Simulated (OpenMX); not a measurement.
Runs of OpenMX 3.8.5 on TiO. It takes space group P4/mmm (No. 123, tetragonal). Conventional cell: a = 3.009 Å, b = 3.009 Å, c = 3.680 Å, α = 90.00°, β = 90.00°, γ = 90.00°. Around Ti (site symmetry 4/mmm) lie 2 O at 1.84 Å. Around O (site symmetry 4/mmm) lie 2 Ti at 1.84 Å. The cell was built by a generator and needn't be a form met in nature.

```tsv
level	gap on the mesh (eV)	pressure (GPa)
PBE+D4	none	(a)
PBE	none	0.0
PBE+D3(BJ)	none	-2.5
PBE+D3	none	-1.7
```

Alike in all rows: task single point; potentials or basis OpenMX 2013 PBE set, Ti7.0-s3p2d2, O6.0-s2p2d1, grid cutoff 400 Ry; no spin polarisation; cell as given; k mesh 7 × 7 × 5; smearing fermi-dirac 0.05 eV.

Q: Fill in the values left out.

A: (a) -1.8.

Caveats: the basis of atomic orbitals isn't converged, which shifts pressures, moduli and gaps; semilocal functionals often make such compounds metallic where correlation or magnetic order opens a gap, which also shifts bond lengths; pairwise dispersion overbinds metals, which lowers pressure and volume (some runs).

A k mesh can miss the band edges.

A gap of «none» marks a metal or a gap under the smearing width.

Not every run made on this cell is shown here.

Wall times with 2 atoms in the input: PBE single point, 52 s; PBE+D3(BJ) single point, 52 s; PBE+D3 single point, 52 s; PBE+D4 single point, 52 s. They ran on one thread of Arm Neoverse V1. This isn't a like-for-like benchmark. The hosts were shared with other jobs.
